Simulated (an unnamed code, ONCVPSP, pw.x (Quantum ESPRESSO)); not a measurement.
**What a changed setting does to a pw.x run (bcc Ti)**

Potential: optimised norm-conserving Vanderbilt (ONCV), ONCVPSP 4.0.1.1 (patched build), LDA (Perdew-Wang 92); core [Ne], reference 3s2 3p6 3d2 4s2; waves: 3s+4s: rc 1.65 bohr, ncon 4, nbas 7, qcut 5.7 1/bohr, 2 projectors; 3p: rc 1.35 bohr, ncon 4, nbas 9, qcut 12.8 1/bohr, 1 projector; 3d: rc 2.50 bohr, ncon 5, nbas 10, qcut 7.6 1/bohr, 2 projectors, debl 1.9 Ha; local part: polynomial inside 0.85 bohr (lpopt 5, dvloc0 3 Ha); core correction: polynomial model core, fcfact 0.6.

The reference run (k-mesh 15³, cutoffs 105/420 Ry, Fermi–Dirac 0.01 Ry, mixing_beta 0.4, conv_thr 1e-9, no spin) gives -0.05 GPa at 15.920 Å³/atom, where all-electron LAPW gives 0.34 GPa. This run, with its own iteration cap, changes ecutwfc (ecutrho with it) to 5, a wrong or extreme entry chosen on purpose.

```
&control
  calculation='scf', prefix='x', pseudo_dir='./', outdir='./tmp', tstress=.true., disk_io='none'
/
&system
  ibrav=0, nat=1, ntyp=1, ecutwfc=5, ecutrho=20, nbnd=14,
  occupations='smearing', smearing='fd', degauss=0.01
/
&electrons
  conv_thr=1e-09, mixing_beta=0.4, electron_maxstep=70
/
ATOMIC_SPECIES
Ti 1.0 Ti.UPF
CELL_PARAMETERS angstrom
  -1.58475096 1.58475096 1.58475096
  1.58475096 -1.58475096 1.58475096
  1.58475096 1.58475096 -1.58475096
ATOMIC_POSITIONS crystal
Ti 0.0000 0.0000 0.0000
K_POINTS automatic
15 15 15 0 0 0
```

```bash
pw.x < Ti.scf.in > Ti.scf.out
```

Q: How does the run end?

A: It stops with "memory_report: more bands than PWs!".

```
Message from routine setup:
     using ibrav=0 with symmetry is DISCOURAGED, use correct ibrav instead
     lattice parameter (alat)  =       5.1871  a.u.
     unit-cell volume          =     107.4335 (a.u.)^3
     number of electrons       =        12.00
     number of Kohn-Sham states=           14
     kinetic-energy cutoff     =       5.0000  Ry
     charge density cutoff     =      20.0000  Ry
     scf convergence threshold =      1.0E-09
     Exchange-correlation= SLA  PW   NOGX NOGC
     number of k points=   120  Fermi-Dirac smearing, width (Ry)=  0.0100
     Error in routine memory_report (1):
     more bands than PWs!
```

The run took about 0.1 s on one core of a shared host (Neoverse-N1, 64 threads, 124 GiB, load 59).

The version of Quantum ESPRESSO was 7.5.
